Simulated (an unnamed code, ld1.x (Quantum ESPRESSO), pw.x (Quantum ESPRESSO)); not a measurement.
## Equation-of-state test of one PAW potential (carbon)

- Element: C (Z = 6)
- Generator: ld1.x (Quantum ESPRESSO) 7.5
- Type: PAW
- Functional: PBE
- Relativity: scalar-relativistic
- Frozen core: [He]
- Valence charge: 4
- Reference configuration: 2s2 2p2
- Partial waves: 2s (bound): rcut 0.95, rcutus 1.30 bohr; 2s channel at 0.7 Ry: rcut 0.95, rcutus 1.30 bohr; 2p (bound): rcut 2.35, rcutus 3.00 bohr; 2p channel at 4.85 Ry: rcut 2.35, rcutus 3.00 bohr; 3d channel at 0.05 Ry: rcut 2.50, rcutus 3.30 bohr; 3d channel at 2.3 Ry: rcut 2.50, rcutus 3.30 bohr
- Local potential: all-electron potential smoothed inside 3.05 bohr (lloc = -1)
- Core correction: Bessel-smoothed model core inside 1.30 bohr
- Augmentation charge: PSQ, inside the norm-conserving radii

Crystal test: bcc C in pw.x 7.5, no spin, 18³ k-points, Fermi–Dirac smearing 0.01 Ry, cutoffs 40/420 Ry. The lattice is a test structure that the element need not adopt, and mesh and smearing are coarse.

pw.x input:

```
&control
  calculation='scf', prefix='x', pseudo_dir='./', outdir='./tmp', tstress=.true., disk_io='low'
/
&system
  ibrav=0, nat=1, ntyp=1, ecutwfc=40, ecutrho=420, nbnd=9,
  occupations='smearing', smearing='fd', degauss=0.01
/
&electrons
  conv_thr=1e-09, mixing_beta=0.4, electron_maxstep=70
/
ATOMIC_SPECIES
C 1.0 C.UPF
CELL_PARAMETERS angstrom
  -1.17891406 1.17891406 1.17891406
  1.17891406 -1.17891406 1.17891406
  1.17891406 1.17891406 -1.17891406
ATOMIC_POSITIONS crystal
C 0.0000 0.0000 0.0000
K_POINTS automatic
18 18 18 0 0 0
```

```bash
pw.x < C.scf.in > C.scf.out
```

How does the run end?

Failed (c_bands: too many bands are not converged). The largest radius (3.30 bohr) exceeds half the bond length (1.93 bohr), so the spheres overlap, which is one possible source of error among others. Atomic configuration tests: 1 of 7 tests not solved or not reliable. The log shows:

```
Message from routine setup:
     using ibrav=0 with symmetry is DISCOURAGED, use correct ibrav instead
     lattice parameter (alat)  =       3.8587  a.u.
     unit-cell volume          =      44.2286 (a.u.)^3
     number of electrons       =         4.00
     number of Kohn-Sham states=            9
     kinetic-energy cutoff     =      40.0000  Ry
     charge density cutoff     =     420.0000  Ry
     scf convergence threshold =      1.0E-09
     Exchange-correlation= SLA  PW   PBX  PBC
     number of k points=   195  Fermi-Dirac smearing, width (Ry)=  0.0100
     iteration #  1     ecut=    40.00 Ry     beta= 0.40
     total energy              =     -17.64407887 Ry
     estimated scf accuracy    <       0.02210999 Ry
     iteration #  2     ecut=    40.00 Ry     beta= 0.40
     total energy              =     -17.64358685 Ry
     estimated scf accuracy    <       0.00648434 Ry
     iteration #  3     ecut=    40.00 Ry     beta= 0.40
     total energy              =     -17.64446391 Ry
     estimated scf accuracy    <       0.00005535 Ry
     iteration #  4     ecut=    40.00 Ry     beta= 0.40
     c_bands:  4 eigenvalues not converged
     c_bands:  2 eigenvalues not converged
     c_bands:  2 eigenvalues not converged
     c_bands:  4 eigenvalues not converged
     [... 136 repeated lines left out ...]
     total energy              =     -17.64575114 Ry
     estimated scf accuracy    <       0.00000917 Ry
     iteration #  5     ecut=    40.00 Ry     beta= 0.40
     [... 78 repeated lines left out ...]
     total energy              =     -17.64590777 Ry
     estimated scf accuracy    <       0.00000009 Ry
     iteration #  6     ecut=    40.00 Ry     beta= 0.40
     [... 130 repeated lines left out ...]
     Error in routine c_bands (1):
     too many bands are not converged
```
